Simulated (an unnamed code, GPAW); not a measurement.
# benzene-1,4-diselenol between two Cu chains: relaxation, then transmission at several levels, part 2 of 4

Wanted: T(E) of benzene-1,4-diselenol between two Cu chains at a relaxed geometry in two programs, beside the unrelaxed structure.

GPAW 26.7.0 and the unnamed code; unnamed-code plane waves; relaxation of the junction with the lead ends held; PAW set soft_1 (the session's first sound run).

So far. Step 2 (Relaxation): The relaxation lowered the energy of the cell by 1.90 eV.

### Step 3. Plane waves, PBE

A plane-wave run comes first: its basis does not favour the atoms, so it serves as the reference for the orbital bases.

This step: unnamed-code plane waves; Landauer transmission by layers, zero bias; PAW set soft_1 (unnamed code).

input.yaml

```yaml
crystal:
  lattice:
    - [10.8030082987, 0.0, 0.0]
    - [0.0, 11.2662669303, 0.0]
    - [0.0, 0.0, 33.1697721214]
  atoms:
    - { symbol: Cu, position: [0.5, 0.5, 0.0346701206] }
    - { symbol: Cu, position: [0.5, 0.5, 0.1040103618] }
    - { symbol: Cu, position: [0.5, 0.5, 0.173350603] }
    - { symbol: Cu, position: [0.5, 0.5, 0.2426908443] }
    - { symbol: Cu, position: [0.4429717854, 0.6551496221, 0.2830244666] }
    - { symbol: Cu, position: [0.5116618579, 0.5086123315, 0.3267858064] }
    - { symbol: Se, position: [0.6082617589, 0.403998273, 0.3767108269] }
    - { symbol: C, position: [0.5566513201, 0.41302547, 0.4319926507] }
    - { symbol: H, position: [0.4562117953, 0.5797984568, 0.433211648] }
    - { symbol: H, position: [0.6523371963, 0.2466156055, 0.4422840656] }
    - { symbol: C, position: [0.4889390881, 0.5045089203, 0.4508793337] }
    - { symbol: C, position: [0.5985198066, 0.3177173932, 0.4560917704] }
    - { symbol: C, position: [0.4624451784, 0.4995164101, 0.492056973] }
    - { symbol: C, position: [0.570231934, 0.3118018776, 0.4968599793] }
    - { symbol: H, position: [0.4085255288, 0.5705718633, 0.5058143683] }
    - { symbol: H, position: [0.6011312207, 0.2357067884, 0.5144908714] }
    - { symbol: C, position: [0.5000061926, 0.4017241268, 0.5156696712] }
    - { symbol: Se, position: [0.4381883443, 0.366860454, 0.5688290688] }
    - { symbol: Cu, position: [0.4833826669, 0.4811801424, 0.6235071432] }
    - { symbol: Cu, position: [0.5446152977, 0.4366069346, 0.6904585553] }
    - { symbol: Cu, position: [0.5, 0.5, 0.7573091557] }
    - { symbol: Cu, position: [0.5, 0.5, 0.826649397] }
    - { symbol: Cu, position: [0.5, 0.5, 0.8959896382] }
    - { symbol: Cu, position: [0.5, 0.5, 0.9653298794] }
kpoints:
  mp_grid: { grid: [1, 1, 3] }
hamiltonian:
  xc: pbe
  pseudopotentials: { kind: paw, paw: { folder: soft_1 } }
scf:
  occupations: { method: fermi_dirac, width: 0.1 }
output:
  transmission:
    leads: [[0, 1]]
    e_range: [-2, 2]
    de: 0.025
    kmesh: [1, 1]
    reduced_basis: true
  write_potential: true
  write_density: true
  volumetric_format: npy
```

Run with:

```bash
dft run input.yaml --threads 4 --pin off --max-ram 8192MiB --backend cpu --events-out ev --progress --plain --runs-dir out
```

Numbers of over 12 decimals in the logs are rounded to 6 here.

The log of the run:

```text
[...]
Crystal: 24 atoms, lattice volume = 4037.079 Å³
Basis set: ecut = 420 eV, 78823 PW (Γ)
Bands: 173, of which v1, the nominal top of the filled ones, is band 144 counted from 1 (143 counted from 0)
Symmetry: 1 space group operations
[...]
k-points: 2 of 3 (time reversal used)
[...]
SCF iter   1: F=—  HF=-92000.239564 eV  |F-HF|=—  |Δ(HF+E_count)|=         —  Δρ=5.31e-2  dr2=1.95e2  ethr=3.10e-3  ⟨swp⟩=8.5  Hψ=1520  notcnv=0  defer=10
[...]
SCF iter  18: F=-91986.084131 eV  HF=-91986.084130 eV  |F-HF|=1.04e-6  |Δ(HF+E_count)|=   8.48e-7  Δρ=1.28e-6  dr2=7.65e-8  ethr=3.47e-11  ⟨swp⟩=21.0  Hψ=1452  notcnv=0
SCF 1 converged in 18 iterations: F = -91986.084131 eV  dr2 = 7.65e-8
[...]
transmission: 6 of 51 steps passed
transmission: 11 of 51 steps passed
[...]
transmission: 51 of 51 steps passed
WARN: The output density's exchange-correlation potential varies sharply where the density is thin. Do not read a vacuum level from v_tot or v_xc, or from such a field of the output density. On a cell that repeats whose density bears no net charge and no dipole along the vacuum's axis use v_es (v_loc + v_h of the components); under efield.dipole_correction with no amplitude use v_es + v_field, which holds any externa [...]
SCF converged after 18 iterations
Free energy (F): -91986.084131 eV
[...]
Internal energy: -91985.594979 eV  (E = F + TS)
E sigma→0 (E₀):  -91985.839555 eV
Entropy (-TS):   -0.489152 eV (-20.381 meV/atom)
Fermi energy:    -3.960647 eV
[...]
--- Band table (eV) ---
  k-point 0: bands = [... 140 lower, -4.2469, -4.2235, -4.1978, -4.1442, -3.9315, -3.4634, -2.7157, -2.2652, ... 25 higher]
  k-point 1: bands = [... 140 lower, -4.2465, -4.2105, -4.1977, -4.1368, -3.9420, -3.4594, -2.7304, -2.2359, ... 25 higher]
--- Transmission ---
  basis      : 1065 plane waves across, 51 finite elements along
  points     : 1, standing for a mesh of 1 x 1
  filling    : by the input's occupations and mesh, since the crystals that have channels conduct as metals do. If one of these is a semiconductor, that mesh has misplaced its level
  energies   : 161 from -2.000000 to 2.000000 eV about the Fermi level, 0.025000 eV apart; the leads are filled to 0.000000 eV, and channels, transmission and decay are at 0.000000 eV
  crystal 0  : Cu1, at the sites [0, 1], period 2.3000 Å, over 18.40 Å; its Hamiltonian steps by up to 35.3 meV: too much for a lead, lay more layers or, if its atoms are ordered, name the step of that order
    offset         : up to 0.0000 Å between an atom of the period and one for which it stands
    filled         : 150.7 meV over the level at which it is neutral
    channels       : 1.000000e0 a spin
    conductance    : 6.3741e13 S/m² at 300 K; may be off by some 0.0 % by where its bands' edges are placed, 35.9 % from the distance to neutral
  junction   : crystal 0 to crystal 0, 0.70 to 31.57 Å
    transmission   : 8.590729e-3 a spin
    conductance    : 5.9352e11 S/m² at 300 K (5.9151e11 on every other energy)
    error estimate : 0.3 % from the energy spacing and 0.0 % from band edges of the leads and from resonances (wavevectors taken as independent; lower de), 79.9 % from the steps of its leads' Hamiltonians or their offsets (lay more layers), 167.8 % from the distance to neutral
    resistance     : 1.6692e0 Ω µm² beyond half of each lead's own
```

The job ended after 57 min (4 threads of AMD EPYC 9R45, shared host; peak memory 6.3 GiB; 3 h of CPU time).

The column dr2 measures how far the density is from self-consistency, as an energy; F and HF (Harris–Foulkes) agree once it is small.

Numbers from this step:

| Quantity | Value |
| --- | --- |
| lead level | 0 eV from the Fermi level |
| transmission at the Fermi level (one spin) | 0.008591 |
| open channels of the lead at the Fermi level (one spin) | 1 |
| step of the potential along the lead | 35.3 meV |
| offset of the lead | 0 Å |
| filling of the lead less its bulk value, in size | 150.7 meV |
| conductance | 0.009323 G₀ |

One spin. Transmission, zone mean against energy, zero at the Fermi level:

| energy (eV) | transmission, zone mean |
| --- | --- |
| -2.000 | 0.757 |
| -1.900 | 0.0789 |
| -1.800 | 0.140 |
| -1.700 | 0.220 |
| -1.600 | 0.0134 |
| -1.500 | 0.0308 |
| -1.400 | 0.702 |
| -1.325 | 0.886 |
| -1.300 | 0.455 |
| -1.200 | 0.335 |
| -1.100 | 0.279 |
| -1.050 | 0.533 |
| -1.000 | 0.233 |
| -0.900 | 0.530 |
| -0.875 | 0.532 |
| -0.800 | 0.251 |
| -0.700 | 0.135 |
| -0.600 | 0.140 |
| -0.500 | 0.193 |
| -0.450 | 0.610 |
| -0.400 | 0.216 |
| -0.300 | 0.122 |
| -0.200 | 0.0622 |
| -0.100 | 0.0182 |
| 0.000 | 0.00859 |
| 0.100 | 0.00211 |
| 0.200 | 7.0e-4 |
| 0.300 | 3.2e-4 |
| 0.400 | 2.0e-4 |
| 0.500 | 1.6e-4 |
| 0.600 | 1.7e-4 |
| 0.700 | 2.0e-4 |
| 0.800 | 2.6e-4 |
| 0.900 | 3.7e-4 |
| 1.000 | 5.5e-4 |
| 1.100 | 8.5e-4 |
| 1.200 | 0.00140 |
| 1.300 | 0.00248 |
| 1.400 | 0.00481 |
| 1.500 | 0.0105 |
| 1.600 | 0.0246 |
| 1.700 | 0.0424 |
| 1.800 | 0.0332 |
| 1.900 | 0.0199 |
| 2.000 | 0.0129 |

One spin. Open channels, zone mean against energy, zero at the Fermi level:

| energy (eV) | open channels, zone mean |
| --- | --- |
| -2.000 | 1 |
| -1.800 | 3 |
| -1.600 | 3 |
| -1.400 | 3 |
| -1.200 | 3 |
| -1.000 | 4 |
| -0.800 | 6 |
| -0.600 | 6 |
| -0.400 | 4 |
| -0.200 | 3 |
| 0.000 | 1 |
| 0.200 | 1 |
| 0.400 | 1 |
| 0.600 | 1 |
| 0.800 | 1 |
| 1.000 | 1 |
| 1.200 | 1 |
| 1.400 | 1 |
| 1.600 | 1 |
| 1.800 | 1 |
| 2.000 | 1 |

Crystal 0, spin -, k parallel (0, 0); distinct values, listed up to 1.5 1/Å. Im kz of the slowest decaying states against energy, zero at the Fermi level:

| energy (eV) | decay 1 (Å⁻¹) | decay 2 (Å⁻¹) | decay 3 (Å⁻¹) | decay 4 (Å⁻¹) |
| --- | --- | --- | --- | --- |
| -2.000 | 0.327 | 0.327 | 0.667 | 1.11 |
| -1.800 | 0.588 | 1.03 | 1.03 | 1.28 |
| -1.600 | 0.494 | 0.936 | 0.936 | 1.26 |
| -1.400 | 0.370 | 0.813 | 0.813 | 1.24 |
| -1.200 | 0.160 | 0.635 | 0.635 | 1.22 |
| -1.000 | 0.275 | 0.275 | 1.20 | 1.21 |
| -0.800 | 1.18 | 1.19 | 1.22 | 1.31 |
| -0.600 | 1.16 | 1.17 | 1.20 | 1.29 |
| -0.400 | 0.583 | 1.15 | 1.15 | 1.18 |
| -0.200 | 0.153 | 0.788 | 1.13 | 1.13 |
| 0.000 | 0.224 | 0.224 | 0.337 | 0.925 |
| 0.200 | 0.304 | 0.304 | 0.448 | 1.03 |
| 0.400 | 0.353 | 0.354 | 0.533 | 1.08 |
| 0.600 | 0.386 | 0.386 | 0.602 | 1.05 |
| 0.800 | 0.406 | 0.407 | 0.661 | 1.03 |
| 1.000 | 0.417 | 0.417 | 0.712 | 1.00 |
| 1.200 | 0.420 | 0.420 | 0.756 | 0.974 |
| 1.400 | 0.414 | 0.415 | 0.796 | 0.946 |
| 1.600 | 0.402 | 0.403 | 0.832 | 0.917 |
| 1.800 | 0.383 | 0.384 | 0.865 | 0.887 |
| 2.000 | 0.356 | 0.357 | 0.856 | 0.895 |

Crystal 0, spin -, k parallel (0, 0). Table of Re kz of states that move upwards by energy, zero at the Fermi level:

| energy (eV) | channel 1 (Å⁻¹) | channel 2 (Å⁻¹) | channel 3 (Å⁻¹) | channel 4 (Å⁻¹) | channel 5 (Å⁻¹) | channel 6 (Å⁻¹) |
| --- | --- | --- | --- | --- | --- | --- |
| -2.0000 | 0.574 | - | - | - | - | - |
| -1.7500 | -1.15 | -1.15 | 0.630 | - | - | - |
| -1.5000 | -0.903 | -0.903 | 0.687 | - | - | - |
| -1.2500 | -0.739 | -0.739 | 0.747 | - | - | - |
| -1.0000 | -0.598 | -0.598 | 0.296 | 0.817 | - | - |
| -0.7500 | -0.464 | -0.464 | 0.477 | 0.743 | 0.743 | 0.906 |
| -0.5000 | -0.323 | -0.323 | 0.598 | 1.03 | - | - |
| -0.2500 | -0.132 | -0.131 | 0.685 | - | - | - |
| 0.0000 | 0.750 | - | - | - | - | - |
| 0.2500 | 0.803 | - | - | - | - | - |
| 0.5000 | 0.849 | - | - | - | - | - |
| 0.7500 | 0.889 | - | - | - | - | - |
| 1.0000 | 0.926 | - | - | - | - | - |
| 1.2500 | 0.961 | - | - | - | - | - |
| 1.5000 | 0.994 | - | - | - | - | - |
| 1.7500 | 1.03 | - | - | - | - | - |
| 2.0000 | 1.06 | - | - | - | - | - |

The electrostatic potential energy of an electron (with the applied field's), less the Fermi level, planar mean oscillates, so the rows of the table below give means over windows of 2.21 Å about each position, cut where the curve ends. Its first 14 maxima inside the range that stand out by 2 % of the span (Å: eV): 2.2: 4.92, 4.6: 4.85, 6.8: 4.71, 8.7: 3.85, 10.2: 4.03, 12.5: 4.42, 13.6: 4.64, 15.8: 4.32, 17.8: 4.67, 18.9: 4.55, 19.8: 4.64, 21.8: 4.85, 24.0: 4.87, 26.2: 4.95. Its first 14 minima: 1.2: 3.98, 3.4: 3.92, 5.7: 3.84, 8.1: 3.56, 9.4: 3.54, 10.8: 3.63, 13.0: 4.36, 14.7: 3.29, 16.7: 3.31, 18.4: 4.46, 19.3: 4.50, 20.6: 3.90, 22.9: 3.94, 25.1: 3.96.

Table of electrostatic potential energy of an electron (with the applied field's), less the Fermi level, planar mean by z; means over each step:

z (Å), electrostatic potential energy of an electron (with the applied field's), less the Fermi level, planar mean (eV) and a bar from the least value:
```
     1.10       4.48 ###########################
     3.31       4.42 #########################
     5.53       4.35 #######################
     7.73       4.08 ############
     9.95       3.75 
    12.16       4.30 #####################
    14.37       3.91 ######
    16.57       3.85 ####
    18.79       4.55 ##############################
    21.00       4.39 ########################
    23.21       4.43 #########################
    25.41       4.47 ###########################
    27.62       4.50 ############################
    29.84       4.50 ############################
    32.04       4.47 ###########################
```

The valence density, planar mean oscillates, so the rows of the table below give means over windows of 2.21 Å about each position, cut where the curve ends. Its first 14 maxima inside the range that stand out by 2 % of the span (Å: e/Å³): 1.2: 0.227, 3.4: 0.221, 5.7: 0.229, 8.1: 0.223, 9.4: 0.228, 10.9: 0.221, 12.5: 0.177, 14.7: 0.0798, 16.7: 0.0796, 18.9: 0.179, 20.6: 0.225, 22.9: 0.223, 25.1: 0.221, 27.4: 0.228. Its first 14 minima: 2.4: 0.00883, 4.6: 0.00869, 6.9: 0.00889, 8.7: 0.0361, 10.2: 0.0297, 11.6: 0.0255, 13.6: 0.0193, 15.8: 0.0463, 18.0: 0.0210, 19.9: 0.0206, 21.8: 0.00922, 24.0: 0.00914, 26.2: 0.00875, 28.6: 0.00862.

The valence density, planar mean by z; means over each step:

| z (Å) | valence density, planar mean (e/Å³) |
| --- | --- |
| 1.10 | 0.0703 |
| 3.31 | 0.0702 |
| 5.53 | 0.0704 |
| 7.73 | 0.0737 |
| 9.95 | 0.122 |
| 12.16 | 0.0739 |
| 14.37 | 0.0490 |
| 16.57 | 0.0555 |
| 18.79 | 0.0622 |
| 21.00 | 0.0714 |
| 23.21 | 0.0707 |
| 25.41 | 0.0703 |
| 27.62 | 0.0703 |
| 29.84 | 0.0703 |
| 32.04 | 0.0740 |

The largest of the program's own error estimates on the conductance is 168 %. T at the Fermi level is 0.00859; the potential still steps by 35.3 meV from one lead period to the next, more than the program accepts for a lead, so the cell is too short for a firm reference, and the program's own error estimates apply.

### Step 4. Double-zeta polarised basis

The script solves lead and junction separately, takes H and S in the orbital basis, and joins semi-infinite leads through their self-energies; the dzp basis is the working standard.

This step: GPAW LCAO, PAW setups; Landauer transmission from Green's functions with principal layers (ASE), zero bias (GPAW 26.7.0).

run.py

```python
import json
import numpy as np
from ase import Atoms
from ase.transport.calculators import TransportCalculator
from gpaw import GPAW, FermiDirac
from gpaw.lcao.tools import get_lcao_hamiltonian
from scipy.linalg import eigh

# The junction with lead layers at both ends, along the third cell vector
device = Atoms(
    ['Cu', 'Cu', 'Cu', 'Cu', 'Cu', 'Cu', 'Se', 'C', 'H', 'H', 'C', 'C', 'C', 'C', 'H', 'H', 'C', 'Se', 'Cu', 'Cu', 'Cu', 'Cu', 'Cu', 'Cu'],
    positions=[
        [5.40150, 5.63313, 1.15000],
        [5.40150, 5.63313, 3.45000],
        [5.40150, 5.63313, 5.75000],
        [5.40150, 5.63313, 8.05000],
        [4.78543, 7.38109, 9.38786],
        [5.52749, 5.73016, 10.83941],
        [6.57106, 4.55155, 12.49541],
        [6.01351, 4.65326, 14.32910],
        [4.92846, 6.53216, 14.36953],
        [7.04720, 2.77844, 14.67046],
        [5.28201, 5.68393, 14.95556],
        [6.46581, 3.57949, 15.12846],
        [4.99580, 5.62769, 16.32142],
        [6.16022, 3.51284, 16.48073],
        [4.41330, 6.42821, 16.77775],
        [6.49403, 2.65554, 17.06554],
        [5.40157, 4.52593, 17.10465],
        [4.73375, 4.13315, 18.86793],
        [5.22199, 5.42110, 20.68159],
        [5.88348, 4.91893, 22.90235],
        [5.40150, 5.63313, 25.11977],
        [5.40150, 5.63313, 27.41977],
        [5.40150, 5.63313, 29.71977],
        [5.40150, 5.63313, 32.01977]],
    cell=[[10.80301, 0.0, 0.0], [0.0, 11.26627, 0.0], [0.0, 0.0, 33.16977]],
    pbc=True)

# One principal layer of the lead: the first 3 atoms of the device
lead = Atoms(
    ['Cu', 'Cu', 'Cu'],
    positions=[
        [5.40150, 5.63313, 1.15000],
        [5.40150, 5.63313, 3.45000],
        [5.40150, 5.63313, 5.75000]],
    cell=[[10.80301, 0.0, 0.0], [0.0, 11.26627, 0.0], [0.0, 0.0, 6.9]],
    pbc=True)

settings = dict(mode='lcao', basis='dzp', xc='PBE', h=0.2,
                occupations=FermiDirac(0.1), maxiter=250,
                mixer=dict(beta=0.1, nmaxold=8, weight=100.0),
                convergence=dict(density=0.0001))
energies = np.arange(-2, 2 + 1e-9, 0.025)
eta = 0.0001
n1, n2 = 1, 1
# k and -k transmit alike, so half of the mesh across the current serves
mesh = [(i, j) for i in range(n1) for j in range(n2) if (i, j) <= (-i % n1, -j % n2)]
weights = np.array([1 if (i, j) == (-i % n1, -j % n2) else 2 for i, j in mesh]) / (n1 * n2)

# [... helper functions left out ...]
fermi_lead = ground_state(lead, (1, 1, 16), 'lead.txt')
fermi_device = ground_state(device, (1, 1, 3), 'device.txt')
# [... loop over the mesh left out, but for ...]
        # Shift the lead onto the potential of the device's first layer
        shift = ((H[:, 0, 0] - H0[:, 0, 0]) / S0[0, 0]).real.mean()
# [...]
kT = 8.617333e-5 * 300
bias = [0.1, 0.2, 0.5, 1.0, 1.5, 2.0]
# [... integrals and printing left out ...]
```

Run with:

```bash
OMP_NUM_THREADS=1 OPENBLAS_NUM_THREADS=1 python run.py
```

The log of the run:

```text
basis functions: device 304, principal layer 45
Fermi level: lead -3.9459 eV, device -3.6824 eV; lead shifted by -0.0090 eV
largest coupling past the next layer 4.59e-05 eV, largest misfit of the first layer 0.075 eV
  E-E_F (eV)   T (one spin)  channels
    -2.000    2.1270e-01    1.0000
    -1.975    1.4193e-01    1.0000
    -1.950    1.8994e-01    1.0000
    -1.925    4.1973e-01    1.0000
    -1.900    8.4516e-01    1.0000
    -1.875    5.1224e-01    1.0000
    -1.850    2.3389e-01    1.0000
    -1.825    1.2870e-01    1.0000
    -1.800    8.3706e-02    1.0000
    -1.775    9.5332e-02    1.0000
    -1.750    2.8052e-03    1.0000
    -1.725    3.0828e-02    3.0000
    -1.700    3.3156e-02    3.0000
    -1.675    2.7041e-02    3.0000
    -1.650    1.9136e-02    3.0000
    -1.625    3.5185e-02    3.0000
[...]
1.825    2.6459e-02    1.0000
     1.850    2.8767e-02    1.0000
     1.875    3.0935e-02    1.0000
     1.900    3.2865e-02    1.0000
     1.925    3.4472e-02    1.0000
     1.950    3.5691e-02    1.0000
     1.975    3.6486e-02    1.0000
     2.000    3.6853e-02    1.0000
conductance at 300 K: 0.0082613 G0 a cell; thermopower 57.02 uV/K
current from the zero-bias T(E) at 0.1 V: 0.063908 uA
current from the zero-bias T(E) at 0.2 V: 0.13553 uA
current from the zero-bias T(E) at 0.5 V: 0.97072 uA
current from the zero-bias T(E) at 1.0 V: 4.8989 uA
current from the zero-bias T(E) at 1.5 V: 7.5359 uA
current from the zero-bias T(E) at 2.0 V: 15.357 uA
```

This step gave:

```yaml
conductance: 0.008261 G₀
largest_coupling_past_the_next_principal_layer: 4.59e-5 eV
largest_misfit_of_the_first_principal_layer: 0.07501 eV
shift_that_aligns_the_lead: -0.009041 eV
basis_functions_of_the_junction: 304
basis_functions_of_a_principal_layer: 45
transmission_at_the_fermi_level_one_spin: 0.008452
```

One spin. The transmission, zone mean by energy, zero at the Fermi level:

| energy (eV) | transmission, zone mean |
| --- | --- |
| -2.000 | 0.213 |
| -1.900 | 0.845 |
| -1.800 | 0.0837 |
| -1.700 | 0.0332 |
| -1.600 | 0.0724 |
| -1.500 | 0.0412 |
| -1.400 | 0.107 |
| -1.350 | 0.684 |
| -1.300 | 0.0648 |
| -1.275 | 0.766 |
| -1.200 | 0.744 |
| -1.175 | 0.957 |
| -1.100 | 0.878 |
| -1.050 | 0.986 |
| -1.000 | 0.801 |
| -0.900 | 0.340 |
| -0.800 | 0.240 |
| -0.700 | 0.0791 |
| -0.600 | 0.116 |
| -0.500 | 0.199 |
| -0.400 | 0.176 |
| -0.300 | 0.0980 |
| -0.200 | 0.115 |
| -0.100 | 0.00718 |
| 0.000 | 0.00845 |
| 0.100 | 0.00287 |
| 0.200 | 0.00123 |
| 0.300 | 7.0e-4 |
| 0.400 | 5.0e-4 |
| 0.500 | 4.4e-4 |
| 0.600 | 4.3e-4 |
| 0.700 | 4.7e-4 |
| 0.800 | 5.6e-4 |
| 0.900 | 7.0e-4 |
| 1.000 | 9.1e-4 |
| 1.100 | 0.00123 |
| 1.200 | 0.00173 |
| 1.300 | 0.00252 |
| 1.400 | 0.00380 |
| 1.500 | 0.00595 |
| 1.600 | 0.00957 |
| 1.700 | 0.0155 |
| 1.800 | 0.0241 |
| 1.900 | 0.0329 |
| 2.000 | 0.0369 |

Crossings of the lead's bands, unfolded to its shortest repeat. Open channels, zone mean against energy, zero at the Fermi level:

| energy (eV) | open channels, zone mean |
| --- | --- |
| -2.000 | 1 |
| -1.800 | 1 |
| -1.600 | 3 |
| -1.400 | 3 |
| -1.200 | 4 |
| -1.000 | 4 |
| -0.800 | 6 |
| -0.600 | 6 |
| -0.400 | 4 |
| -0.200 | 3 |
| 0.000 | 1 |
| 0.200 | 1 |
| 0.400 | 1 |
| 0.600 | 1 |
| 0.800 | 1 |
| 1.000 | 1 |
| 1.200 | 1 |
| 1.400 | 1 |
| 1.600 | 1 |
| 1.800 | 1 |
| 2.000 | 1 |

Not self-consistent under bias; the bias window is split evenly. Table of current through one cell, from the zero-bias transmission by bias:

| bias (V) | current through one cell, from the zero-bias transmission (μA) |
| --- | --- |
| 0.100 | 0.0639 |
| 0.200 | 0.136 |
| 0.500 | 0.971 |
| 1.000 | 4.90 |
| 1.500 | 7.54 |
| 2.000 | 15.4 |

Table of transmission of the three most open eigenchannels by energy, zero at the Fermi level:

| energy (eV) | channel 1 | channel 2 | channel 3 |
| --- | --- | --- | --- |
| -2.000 | 0.213 | 0 | 0 |
| -1.800 | 0.0837 | 0 | 0 |
| -1.600 | 0.0709 | 0.00150 | 3.8e-7 |
| -1.400 | 0.106 | 0.00151 | 9.6e-7 |
| -1.200 | 0.743 | 7.2e-4 | 1.0e-5 |
| -1.000 | 0.798 | 0.00210 | 0.00124 |
| -0.800 | 0.236 | 0.00341 | 2.0e-5 |
| -0.600 | 0.105 | 0.0112 | 1.3e-6 |
| -0.400 | 0.170 | 0.00635 | 2.2e-8 |
| -0.200 | 0.115 | 2.5e-4 | 1.4e-10 |
| 0.000 | 0.00845 | 0 | 0 |
| 0.200 | 0.00123 | 0 | 0 |
| 0.400 | 5.0e-4 | 0 | 0 |
| 0.600 | 4.3e-4 | 0 | 0 |
| 0.800 | 5.6e-4 | 0 | 0 |
| 1.000 | 9.1e-4 | 0 | 0 |
| 1.200 | 0.00173 | 0 | 0 |
| 1.400 | 0.00380 | 0 | 0 |
| 1.600 | 0.00957 | 0 | 0 |
| 1.800 | 0.0241 | 0 | 0 |
| 2.000 | 0.0369 | 0 | 0 |

At the Fermi level T is 0.00845 against 0.00859 in plane waves. At -0.125 eV T drops to or jumps from 0.00268 where the lead's channel count changes: a band edge of the lead lies in the thermal window, and enters the average. Couplings past the next layer reach 4.6e-5 eV, small enough to drop; the matrix elements of the cell's first layer differ from the bulk lead's by up to 0.075 eV. That layer keeps its own values in the calculation, and only beyond it is the lead taken as perfect. The Fermi levels of lead and junction count from different zeros of potential, one for each periodic cell; with both set to zero, the small remaining shift is what aligns them. By hand: G = 0.008261 × 77.48 μS = 0.640 μS, a resistance of 1562 kΩ; at 0.1 V a linear junction would pass 0.0640 μA, and the integral over the bias window gives 0.0639 μA.

[end of part 2 of 4]

[Logs are printed without paths, hosts, clocks, repeated set-up lines and the standing remarks that a program may print on its own settings, such as how far it seeks lower states.]

[Hosts, paths, dates, database ids (printed as entryN), source tags and the programs' standing remarks are cut or masked in the printed files.]
